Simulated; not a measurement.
Method: DFT PBE, scalar-relativistic, plane waves, PAW. Settings: cutoff 420 eV, Γ-centred meshes spaced at most about 0.3 Å⁻¹, and about 0.25 Å⁻¹ or finer for metals (2π included), Gaussian smearing. Spin is collinear in cells that carry moments; the others ran without spin or lost their moments.

Temperature and zero-point effects are left out.

Problem. Order these relaxed structures of Al₃NiIr by energy, lowest first, with the energy over the lowest of them.
A.
(no moments)
```
Al Ni Ir
1.0
     4.32773    0.00000    0.00000
     0.00000    4.32773    0.00000
     0.00000    0.00000    4.32773
Al Ni Ir
3 1 1
Direct
  0.50000 0.50000 0.00000
  0.50000 0.00000 0.50000
  0.00000 0.50000 0.50000
  0.50000 0.50000 0.50000
  0.00000 0.00000 0.00000
```

B.
(parallel moments up to 1.0 μB)
```
Al Ni Ir
1.0
     5.11050    0.00000    0.00000
    -2.55525    4.42582    0.00000
     0.00000    0.00000    4.81722
Al Ni Ir
3 1 1
Direct
  0.50000 0.00000 0.00000
  0.00000 0.50000 0.00000
  0.50000 0.50000 0.00000
  0.00000 0.00000 0.50000
  0.00000 0.00000 0.00000
```

C.
(parallel moments up to 0.5 μB)
```
Al Ir Ni
1.0
     4.66770    0.00000    0.00000
     0.00000    4.66770    0.00000
     0.00000    0.00000    4.66770
Al Ir Ni
3 1 1
Cartesian
  2.3339 0.0000 0.0000
  0.0000 2.3339 0.0000
  0.0000 0.0000 2.3339
  0.0000 0.0000 0.0000
  2.3339 2.3339 2.3339
```

Solution. A (0 meV/atom), C (26 meV/atom), B (43 meV/atom). Forms: A antiperovskite type, Pm-3m; C antiperovskite type, Pm-3m; B P6/mmm. Counting all near atoms (those within 1.25 times the shortest distance at each site; a plus sign parts nearer from farther groups): A has Al 2, Ni 6, Ir 12+8; C has Al 2, Ni 12+8, Ir 6; B has Al 6, Ni 2, Ir 8. All come from invented guesses. Even the lowest of the cells shown lies +0.18 eV/atom against the elements.

For metals, differences of a few meV/atom aren't resolved. Spin–orbit coupling, which can matter for Ir, is left out. Another magnetic order may lie lower. Cells relaxed within their symmetry can be saddle points. Some candidate types were left out of the draw beforehand, so a known form may be missing.
